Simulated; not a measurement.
Level of theory: DFT PBE, scalar-relativistic, plane waves, PAW. Several structures of Ta2MnSb2O were relaxed, and the powder pattern of one of them was computed from 10° to 70° in 2θ (λ = 1.5406 Å; lines under 1 % are left out).

Cu Kα1 powder pattern (kinematic, no thermal factors).
2θ (°) (relative intensity): 16.54 (4), 24.92 (1), 31.51 (50), 32.62 (44), 33.44 (15), 35.79 (10), 40.59 (100), 42.16 (9), 46.61 (20), 51.14 (4), 53.57 (9), 56.10 (33), 56.81 (1), 61.31 (5), 65.78 (6), 66.42 (6), 66.91 (14), 68.35 (1), 69.79 (7)

Question: Which structure gives it?
A. Space group P-6m2 (No. 187), hexagonal, a = 3.276 Å, c = 10.709 Å. Ta is surrounded by 3 O at 2.35 Å, 1 Ta at 2.78 Å and 3 Sb at 2.85 Å; around Mn lie 6 Sb at 2.64 Å; Sb is surrounded by 3 Mn at 2.64 Å and 3 Ta at 2.85 Å; O has 6 Ta at 2.35 Å.
B. Space group R-3m (No. 166), trigonal, a = 4.747 Å, c = 19.956 Å. Ta is surrounded by 1 O at 1.93 Å, 3 Sb at 2.75 Å, 1 Sb at 2.95 Å and 3 Mn at 3.08 Å; Mn has 6 Ta at 3.08 Å and 6 Sb at 3.15 Å; Sb has 3 Ta at 2.75 Å, 1 Ta at 2.95 Å, 3 Mn at 3.15 Å and 3 O at 3.26 Å; around O lie 2 Ta at 1.93 Å and 6 Sb at 3.26 Å.
C. Space group P4mm (No. 99), tetragonal, a = 4.267 Å, c = 6.007 Å. Ta has 2 O at 2.16 Å, 2 Mn at 2.69 Å, 1 Sb at 2.91 Å, 4 Ta at 3.02 Å and 1 Sb at 3.10 Å; Mn is surrounded by 1 O at 1.94 Å, 4 Sb at 2.59 Å and 4 Ta at 2.69 Å; around Sb lie 2 Mn at 2.59 Å, 1 Ta at 2.91 Å, 4 Sb at 3.02 Å, 1 Ta at 3.10 Å and 2 O at 3.36 Å; O is surrounded by 1 Mn at 1.94 Å, 4 Ta at 2.16 Å and 4 Sb at 3.36 Å.

Answer: A. Its strongest line, at 2θ = 40.59°, has d = λ/(2 sin θ) = 2.221 Å and is the (1 0 3) reflection of the conventional P-6m2 cell with a = 3.276 Å, c = 10.709 Å. The others have their strongest lines at 37.9° (B); 42.4° (C).

The cells needn't be stable.
